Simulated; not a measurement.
A generator proposed this cell of SrMnO2.

```xyz
4
Lattice="3.1096 0.0000 0.0000 -1.5548 2.6930 0.0000 0.0000 0.0000 5.0765" Properties=species:S:1:pos:R:3 pbc="T T T"
Sr    0.0000    0.0000    2.5383
Mn    0.0000    0.0000    0.0000
O     1.5548    0.8977    4.0077
O     0.0000    1.7953    1.0689
```

Theory: DFT PBE, scalar-relativistic, plane waves, PAW. Settings: cutoff 420 eV, Γ-centred mesh 6×6×4 on the computed 4-atom cell, Gaussian smearing of 0.10 eV; collinear spin from starting moments 0.0 4.0 0.0 0.0 μB.

Formation energies are uncorrected and refer to the elements' standard structures at the same level (O₂ as a molecule).

Q: What does a single point on this coarse mesh give?

A: The pressure is 50.5 GPa (the mean over three directions, positive in compression), the largest force is 0.74 eV/Å, and the energy is −1.17 eV/atom against the elements. The shortest distance is 2.09 Å.

Q: How much does it gain on relaxing, and where does it end?

A: Relaxing gains about 0.53 eV/atom in 13 ionic steps and ends at −1.703 eV/atom on the finer mesh. The symmetry stays P-3m1 (No. 164). The volume per atom grows by 33.6 %, from 10.6 to 14.2 Å³. The shortest distance goes from 2.09 Å (Mn–O) to 2.33 Å (Mn–O). Conventional cell: a = 3.344 Å, c = 5.864 Å. Around Sr lie 6 O at 2.53 Å and 2 Mn at 2.93 Å; Mn has 6 O at 2.33 Å and 2 Sr at 2.93 Å; O is surrounded by 3 Mn at 2.33 Å and 3 Sr at 2.53 Å.

The last run used collinear spin, a 12×12×6 mesh (in the run's order of axes) for its 4-atom cell and Gaussian smearing of 0.02 eV. No Hubbard U is applied to the 3d shell of Mn. Another magnetic order may lie lower. The relaxation can't lower the symmetry of the start. A structure relaxed within its symmetry needn't be a true minimum.

Wall times with 4 atoms in the input, where recorded: PBE single point, 8.8 s; PBE cell relaxation (2 runs), 80 to 83 s each. They ran on one thread of Intel Xeon at 2.5 GHz (Skylake/Cascade Lake). Launch command: `dft run input.yaml --threads 1 --pin off --max-ram 2560MiB --backend cpu --events-out ev --progress --plain --runs-dir out`. Each time covers all that its run computed. The hosts were shared with other jobs. The program was a development build.
